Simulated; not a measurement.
Computed with DFT PBE, scalar-relativistic, plane waves, PAW. Several structures of NaHF2 were relaxed, and the powder pattern of one of them was computed from 10° to 70° in 2θ (λ = 1.5406 Å; lines under 1 % are left out).

Cu Kα1 powder pattern (kinematic, no thermal factors).
2θ (°) (relative intensity): 14.70 (3), 23.24 (19), 25.39 (18), 27.45 (3), 27.68 (58), 29.64 (16), 29.67 (42), 34.53 (10), 34.65 (1), 35.09 (5), 37.82 (100), 41.11 (51), 44.84 (96), 45.12 (25), 45.98 (27), 46.38 (1), 46.72 (9), 47.37 (2), 47.44 (16), 47.51 (20), 48.48 (1), 48.77 (8), 52.14 (5), 52.55 (3), 54.65 (1), 56.55 (14), 57.17 (2), 60.09 (1), 60.30 (18), 61.00 (19), 61.61 (6), 62.31 (4), 62.91 (25), 63.34 (4), 63.88 (2), 68.03 (4), 68.38 (1)

Problem. Which structure gives it?
1.

```cif
data_structure
_symmetry_space_group_name_H-M 'Amm2'
_symmetry_Int_Tables_number 38
_cell_length_a 3.1954
_cell_length_b 5.1407
_cell_length_c 6.0054
_cell_angle_alpha 90.000
_cell_angle_beta 90.000
_cell_angle_gamma 90.000
_cell_volume 98.65
loop_
_atom_site_label
_atom_site_type_symbol
_atom_site_symmetry_multiplicity
_atom_site_Wyckoff_symbol
_atom_site_fract_x
_atom_site_fract_y
_atom_site_fract_z
_atom_site_occupancy
Na1 Na 2 a 0.00000 0.50000 0.57191 1
H1 H 2 b 0.50000 0.50000 0.20357 1
F1 F 4 e 0.50000 0.27846 0.22026 1
```

2.

```cif
data_structure
_symmetry_space_group_name_H-M 'C2/m'
_symmetry_Int_Tables_number 12
_cell_length_a 6.7130
_cell_length_b 4.7533
_cell_length_c 6.2793
_cell_angle_alpha 90.000
_cell_angle_beta 106.413
_cell_angle_gamma 90.000
_cell_volume 192.20
loop_
_atom_site_label
_atom_site_type_symbol
_atom_site_symmetry_multiplicity
_atom_site_Wyckoff_symbol
_atom_site_fract_x
_atom_site_fract_y
_atom_site_fract_z
_atom_site_occupancy
Na1 Na 4 i 0.87485 0.50000 0.69624 1
H1 H 4 i 0.71228 0.50000 0.09914 1
F1 F 4 i 0.67155 0.50000 0.92800 1
F2 F 4 i 0.22283 0.50000 0.67869 1
```

3.

```cif
data_structure
_symmetry_space_group_name_H-M 'Immm'
_symmetry_Int_Tables_number 71
_cell_length_a 3.5729
_cell_length_b 5.1926
_cell_length_c 5.3050
_cell_angle_alpha 90.000
_cell_angle_beta 90.000
_cell_angle_gamma 90.000
_cell_volume 98.42
loop_
_atom_site_label
_atom_site_type_symbol
_atom_site_symmetry_multiplicity
_atom_site_Wyckoff_symbol
_atom_site_fract_x
_atom_site_fract_y
_atom_site_fract_z
_atom_site_occupancy
Na1 Na 2 b 0.50000 0.00000 0.00000 1
H1 H 2 d 0.50000 0.00000 0.50000 1
F1 F 4 g 0.50000 0.21971 0.50000 1
```

Solution. 2. Its strongest line, at 2θ = 37.82°, has d = λ/(2 sin θ) = 2.377 Å and is the (0 2 0) reflection of the conventional C2/m cell with a = 6.713 Å, b = 4.753 Å, c = 6.279 Å, β = 106.4°. The others have their strongest lines at 41.2° (1); 46.5° (3).

The cells needn't be stable.
